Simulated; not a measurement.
Theory: DFT PBE, scalar-relativistic, plane waves, PAW. All cells share a 420 eV cutoff and Γ-centred k meshes spaced at most about 0.3 Å⁻¹ (about 0.25 or finer for metals, 2π included). No spin polarisation.

All energies are static (0 K, no zero-point motion).

Task: Order these relaxed structures of AsPb4 by energy, lowest first, with the energy over the lowest of them.
A.

```cif
data_structure
_symmetry_space_group_name_H-M 'I4/mmm'
_symmetry_Int_Tables_number 139
_cell_length_a 7.3611
_cell_length_b 7.3611
_cell_length_c 6.2856
_cell_angle_alpha 90.000
_cell_angle_beta 90.000
_cell_angle_gamma 90.000
_cell_volume 340.59
loop_
_atom_site_label
_atom_site_type_symbol
_atom_site_symmetry_multiplicity
_atom_site_Wyckoff_symbol
_atom_site_fract_x
_atom_site_fract_y
_atom_site_fract_z
_atom_site_occupancy
As1 As 2 a 0.00000 0.00000 0.00000 1
Pb1 Pb 8 h 0.21699 0.21699 0.50000 1
```

B.

```cif
data_structure
_symmetry_space_group_name_H-M 'P6/mmm'
_symmetry_Int_Tables_number 191
_cell_length_a 5.5764
_cell_length_b 5.5764
_cell_length_c 8.6066
_cell_angle_alpha 90.000
_cell_angle_beta 90.000
_cell_angle_gamma 120.000
_cell_volume 231.78
loop_
_atom_site_label
_atom_site_type_symbol
_atom_site_symmetry_multiplicity
_atom_site_Wyckoff_symbol
_atom_site_fract_x
_atom_site_fract_y
_atom_site_fract_z
_atom_site_occupancy
As1 As 1 a 0.00000 0.00000 0.00000 1
Pb1 Pb 2 c 0.33333 0.66667 0.00000 1
Pb2 Pb 2 e 0.00000 0.00000 0.31171 1
```

C.

```cif
data_structure
_symmetry_space_group_name_H-M 'F-43m'
_symmetry_Int_Tables_number 216
_cell_length_a 11.0760
_cell_length_b 11.0760
_cell_length_c 11.0760
_cell_angle_alpha 90.000
_cell_angle_beta 90.000
_cell_angle_gamma 90.000
_cell_volume 1358.80
loop_
_atom_site_label
_atom_site_type_symbol
_atom_site_symmetry_multiplicity
_atom_site_Wyckoff_symbol
_atom_site_fract_x
_atom_site_fract_y
_atom_site_fract_z
_atom_site_occupancy
As1 As 4 a 0.00000 0.00000 0.00000 1
Pb1 Pb 16 e 0.14532 0.35468 0.64532 1
```

Result: A (0 meV/atom), B (281 meV/atom), C (461 meV/atom). Forms: A I4/mmm; B P6/mmm; C F-43m. Counting Pb atoms around As (those within 1.25 times the shortest such distance or 1.15 times the sum of covalent radii; a plus sign parts nearer from farther groups): A has As 4; B has As 2+6; C has As 4. All come from invented guesses. The lowest form computed isn't among them: it has space group Im-3m (No. 229), 34.5 Å³/atom and lies 49 meV/atom below the best shown. Even the lowest of the cells shown lies +0.25 eV/atom against the elements.

Spin–orbit coupling, which can matter for Pb, is left out. Cells relaxed within their symmetry can be saddle points. Some structure types and database cells were kept out of the candidates from the start, so a known form may be missing.
